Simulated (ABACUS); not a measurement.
Runs of ABACUS 3.10.1 on TiP. Symmetry: F-43m, No. 216, cubic system. The conventional cell has a = 5.551 Å, b = 5.551 Å, c = 5.551 Å, α = 90.00°, β = 90.00°, γ = 90.00°. Ti (site symmetry -43m) is surrounded by 4 P at 2.40 Å. P (site symmetry -43m) is surrounded by 4 Ti at 2.40 Å. The cell was built by a generator and needn't be a form met in nature.

```csv
level,gap on the mesh (eV),pressure (GPa)
RPBE+D3,none,-2.2
RPBE,none,(a)
RPBE+D3(BJ)+ABC,none,-12.6
RPBE+D3(BJ),none,-13.0
```

Alike in all rows: task single point; potentials or basis PseudoDojo NC SR 0.4.1 PBE standard, plane waves; no spin polarisation; cell as given; k mesh 8 × 8 × 8; cutoff (eV) 1143; smearing fermi-dirac 0.05 eV.

Question: Estimate the missing entries.

Answer: (a) 1.8.

Caveats: the potentials were made for another functional, which shifts forces and pressure; pairwise dispersion overbinds metals, which lowers pressure and volume (some runs).

A gap of «none» marks a metal or a gap under the smearing width.

Timing: 4 timed runs behind this (inputs of 2 atoms) took 16 to 18 s of wall time each, on 4 MPI ranks of Intel Xeon Platinum 8375C (Ice Lake). The hosts were shared, so the times are rough.
